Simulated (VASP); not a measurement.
# ZnO: phonon-limited transport, 4 variants

ZnO, P6_3mc (no. 186), 4 atoms in the cell. LDA, Boltzmann transport, phonon-limited lifetimes; PAW potentials Zn, O (LDA set).

| Variation | Electron mobility at 300 K (cm^2/(V s)) | Hole mobility at 300 K (cm^2/(V s)) | Electrons less holes for that mobility (10^18 cm^-3) | Holes less electrons for that mobility (10^18 cm^-3) | Seebeck coefficient under electron doping at 300 K (uV/K) | Time (s) |
|---|---|---|---|---|---|---|
| six relaxation-time approximations in one run (SERTA shown) | 427 | 8 | 0.10 | 0.10 | -398 | 1513 |
| pseudo matrix elements (VDQ) | 427 | 8 | 0.10 | 0.10 | -398 | 1466 |
| tetrahedra beside two broadenings (tetrahedra shown) | 427 | 8 | 0.10 | 0.10 | -398 | 2369 |
| range of doping | 489 | 8 | 1.00 | 1.00 | -227 | 2463 |

Limits: Points of the mesh where the interpolated phonons come out imaginary (near Gamma, with a small supercell) are skipped; the supercell of the potential isn't shown to be converged; the force constants come from a small supercell; convergence in the dense mesh isn't shown: a finer one can change the values by tens of percent, and electrons in a sharp valley severalfold; scattering by impurities isn't included.

## Input of the first row

INCAR.step1:
```
SYSTEM = ZnO
  PREC = Accurate
  ENCUT = 520
  EDIFF = 1E-8
  LREAL = .FALSE.
  LASPH = .TRUE.
  LWAVE = .FALSE.
  LCHARG = .FALSE.
  ALGO = Normal
  NELM = 100
  ISMEAR = 0
  SIGMA = 0.01
  EFERMI = MIDGAP
  GGA = CA
  IBRION = 2
  ISIF = 3
  NSW = 60
  EDIFFG = -0.001
```

INCAR.step2, as INCAR.step1 but for:
```
- IBRION = 2
- ISIF = 3
- NSW = 60
- EDIFFG = -0.001
+ LEPSILON = .TRUE.
```

INCAR.step3:
```
SYSTEM = ZnO
  PREC = Accurate
  ENCUT = 520
  EDIFF = 1E-6
  LREAL = .FALSE.
  LASPH = .TRUE.
  LWAVE = .FALSE.
  LCHARG = .FALSE.
  ALGO = Normal
  NELM = 100
  ISMEAR = 0
  SIGMA = 0.01
  EFERMI = MIDGAP
  GGA = CA
  IBRION = 6
  NFREE = 2
  POTIM = 0.015
  NSW = 1
  ELPH_POT_GENERATE = .TRUE.
  ELPH_POT_LATTICE = 3.1956695982 0.0000000000 0.0000000000 -1.5978347991 2.7675310541 0.0000000000 0.0000000000 0.0000000000 5.1658045241
  PHON_DIELECTRIC = 5.26299 0.00000 0.00000 0.00000 5.26299 0.00000 0.00000 0.00000 5.23234
  PHON_BORN_CHARGES = 2.08027 0.00000 0.00000 0.00000 2.08027 0.00000 0.00000 0.00000 2.13580 2.08027 0.00000 0.00000 0.00000 2.08027 0.00000 0.00000 0.00000 2.13580 -2.08027 0.00000 0.00000 0.00000 -2.08027 0.00000 0.00000 0.00000 -2.13580 -2.08027 0.00000 0.00000 0.00000 -2.08027 0.00000 0.00000 0.00000 -2.13580
  KPAR = 4
```

INCAR.step4:
```
SYSTEM = ZnO
  PREC = Accurate
  ENCUT = 520
  EDIFF = 1E-8
  LREAL = .FALSE.
  LASPH = .TRUE.
  LWAVE = .FALSE.
  LCHARG = .FALSE.
  ALGO = Normal
  NELM = 100
  ISMEAR = 0
  SIGMA = 0.01
  EFERMI = MIDGAP
  GGA = CA
  ELPH_MODE = TRANSPORT
  ELPH_IGNORE_IMAG_PHONONS = .TRUE.
  ELPH_SCATTERING_APPROX = SERTA MRTA_LAMBDA MRTA_TAU ERTA_LAMBDA ERTA_TAU CRTA
  ELPH_ISMEAR = -24
  KPAR = 8
  ELPH_SELFEN_CARRIER_DEN = -1e17 1e17
  ELPH_SELFEN_TEMPS = 200 300 400
  TRANSPORT_NEDOS = 501
  ELPH_FERMI_NEDOS = 2001
```

KPOINTS.step1:
```
k-points
0
Gamma
  11 11 6
```

KPOINTS.step2:
```
k-points
0
Gamma
  12 12 7
```

KPOINTS.step3:
```
Automatic mesh
0
Gamma
  3 3 2
  0 0 0
```

KPOINTS.step4:
```
k-points
0
Gamma
  7 7 4
```

KPOINTS_ELPH:
```
Automatic mesh
0
Gamma
  23 23 13
  0 0 0
```

POSCAR.step1:
```
ZnO
1.0
    3.2493080000      0.0000000000      0.0000000000
   -1.6246540000      2.8139832727      0.0000000000
    0.0000000000      0.0000000000      5.2057090000
Zn O
2 2
Direct
    0.6666666667      0.3333333333      0.0000000000
    0.3333333333      0.6666666667      0.5000000000
    0.3333333333      0.6666666667      0.8790100000
    0.6666666667      0.3333333333      0.3790100000
```

POSCAR.step2:
```
Zn O
 1.0000000000000000
     3.1956695981712224   -0.0000000000000000    0.0000000000000000
    -1.5978347990856112    2.7675310540988707   -0.0000000000000000
     0.0000000000000000   -0.0000000000000000    5.1658045241075579
 Zn  O
   2   2
Direct
  0.6666666667000030  0.3333333332999970  0.0002769722716709
  0.3333333332999970  0.6666666667000030  0.5002769722716708
  0.3333333332999970  0.6666666667000030  0.8787330277283302
  0.6666666667000030  0.3333333332999970  0.3787330277283303
```

POSCAR.step3:
```
Zn O
 1.0000000000000000
     6.3913391963424449    0.0000000000000000    0.0000000000000000
    -3.1956695981712224    5.5350621081977414    0.0000000000000000
     0.0000000000000000    0.0000000000000000   10.3316090482151157
 Zn  O
  16  16
Direct
  0.3333333333500015  0.1666666666499985  0.0001384861358355
  0.3333333333500015  0.1666666666499985  0.5001384861358354
  0.3333333333500014  0.6666666666499984  0.0001384861358355
  0.3333333333500014  0.6666666666499984  0.5001384861358354
  0.8333333333500016  0.1666666666499985  0.0001384861358355
  0.8333333333500016  0.1666666666499985  0.5001384861358354
  0.8333333333500014  0.6666666666499984  0.0001384861358355
  0.8333333333500014  0.6666666666499984  0.5001384861358354
  0.1666666666499985  0.3333333333500015  0.2501384861358354
  0.1666666666499985  0.3333333333500015  0.7501384861358354
  0.1666666666499985  0.8333333333500015  0.2501384861358354
  0.1666666666499985  0.8333333333500015  0.7501384861358354
  0.6666666666499984  0.3333333333500015  0.2501384861358354
  0.6666666666499984  0.3333333333500015  0.7501384861358354
  0.6666666666499984  0.8333333333500015  0.2501384861358354
  0.6666666666499984  0.8333333333500015  0.7501384861358354
  0.1666666666499985  0.3333333333500015  0.4393665138641651
  0.1666666666499985  0.3333333333500015  0.9393665138641651
  0.1666666666499985  0.8333333333500015  0.4393665138641651
  0.1666666666499985  0.8333333333500015  0.9393665138641651
  0.6666666666499984  0.3333333333500015  0.4393665138641651
  0.6666666666499984  0.3333333333500015  0.9393665138641651
  0.6666666666499984  0.8333333333500015  0.4393665138641651
  0.6666666666499984  0.8333333333500015  0.9393665138641651
  0.3333333333500015  0.1666666666499985  0.1893665138641651
  0.3333333333500015  0.1666666666499985  0.6893665138641651
  0.3333333333500014  0.6666666666499984  0.1893665138641651
  0.3333333333500014  0.6666666666499984  0.6893665138641651
  0.8333333333500016  0.1666666666499985  0.1893665138641651
  0.8333333333500016  0.1666666666499985  0.6893665138641651
  0.8333333333500014  0.6666666666499984  0.1893665138641651
  0.8333333333500014  0.6666666666499984  0.6893665138641651
```

Commands (each step's output is kept before the next begins):
```
cat potpaw_LDA.64/Zn/POTCAR potpaw_LDA.64/O/POTCAR > POTCAR
cp INCAR.step1 INCAR
cp KPOINTS.step1 KPOINTS
cp POSCAR.step1 POSCAR
mpirun -np 8 vasp_std > vasp.out
cp CONTCAR POSCAR
cp INCAR.step2 INCAR
cp KPOINTS.step2 KPOINTS
cp POSCAR.step2 POSCAR
mpirun -np 8 vasp_std > vasp.out
cp INCAR.step3 INCAR
cp KPOINTS.step3 KPOINTS
cp POSCAR.step3 POSCAR
mpirun -np 8 vasp_std > vasp.out
cp CONTCAR_ELPH POSCAR
cp INCAR.step4 INCAR
cp KPOINTS.step4 KPOINTS
mpirun -np 8 vasp_std > vasp.out
```

Changes of the last row against the first:
```
(step 4)
- ELPH_SCATTERING_APPROX = SERTA MRTA_LAMBDA MRTA_TAU ERTA_LAMBDA ERTA_TAU CRTA
- ELPH_SELFEN_CARRIER_DEN = -1e17 1e17
- ELPH_SELFEN_TEMPS = 200 300 400
+ ELPH_SCATTERING_APPROX = SERTA
+ ELPH_SELFEN_CARRIER_DEN = -1e20 -1e19 -1e18 -1e16 1e16 1e18 1e19 1e20
+ ELPH_SELFEN_TEMPS = 300 500
```

VASP 6.6.1 took 1513 s on 8 cores (Intel Xeon 6975P-C (Granite Rapids)), a shared host.
